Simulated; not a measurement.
**YIr₂Si₂ in the ThCr2Si2-type structure**

Method: PBE, scalar-relativistic; no spin polarisation; PAW, 420 eV, 10×10×10 k-mesh, Gaussian smearing of 0.05 eV; PAW files: the program's generated set soft_2.

```
CELL_PARAMETERS angstrom
-2.04041 2.04041 4.98750
2.04041 -2.04041 4.98750
2.04041 2.04041 -4.98750
ATOMIC_POSITIONS crystal
Y 0.00000 0.00000 0.00000
Ir 0.75000 0.25000 0.50000
Ir 0.25000 0.75000 0.50000
Si 0.37840 0.37840 0.00000
Si 0.62160 0.62160 0.00000
```

The compound is reported in the structure type of the start.

The geometry was relaxed with PBE and stays fixed; the gap of the first row includes a band path, the others are on their meshes. A negative pressure means that the level wants a smaller cell.

| level | k-mesh | gap (eV) | P (GPa) | rough cost (core-min) |
| --- | --- | --- | --- | --- |
| PBE | 10×10×10 | metal | 0.0 | – |
| PBEsol | 10×10×10 | metal | -5.3 | 0.3 |
| PBE with spin–orbit coupling | 10×10×10 | metal | -0.1 | 3 |

Q: Give the gap and the pressure for LDA (10×10×10).

A: Gap zero (metallic), pressure -8.9 GPa; cost of the order of 19 core-seconds.

Q: And under r²SCAN (10×10×10, 500 eV): gap, pressure?

A: Gap zero (metallic), pressure -2.9 GPa; cost of the order of 50 core-seconds.

**Reading the ladder.**

To first order a pressure P at this geometry moves the equilibrium volume by ΔV/V ≈ P/B0, with B0 = 175 GPa from PBE's equation of state: r²SCAN −2.89/174.7 = −1.7 %, about 16.3 Å³/atom; PBEsol −5.33/174.7 = −3.1 %, about 16.1 Å³/atom; LDA −8.93/174.7 = −5.1 %, about 15.8 Å³/atom (from 16.61). These are estimates, not relaxations.

The pressures rise from LDA over PBEsol to PBE. The gradient terms favour an uneven density and so weaken the binding; PBEsol's are smaller than PBE's, and LDA has none.

The cell is a metal with an odd number of electrons, and spin polarisation wasn't tried.

Pressures are a third of the stress tensor's trace; costs are rough, on shared cores (Arm Neoverse V2).

All levels make the compound metallic, but this agreement is no independent test of the functionals: with an odd electron count per primitive cell and spin-degenerate bands, at least one band must be partly filled. The functionals differ instead in how strongly they bind the lattice. r²SCAN, at -2.9 GPa, falls between PBEsol and PBE. Since PBE tends to overexpand 5d metals and their compounds, the true equilibrium volume is probably somewhat smaller than the relaxed one.

Spin–orbit coupling barely changes the pressure, although iridium is heavy. The likely reason is that the Ir 5d states form broad bands mixed with Si 3p, so that the splitting largely averages out over the occupied states. This doesn't make the coupling negligible for the Fermi surface, where it can still lift band crossings. The calculations also don't rank this structure against the closely related CaBe2Ge2-type arrangement, in which Ir and Si exchange places in part of the layers.
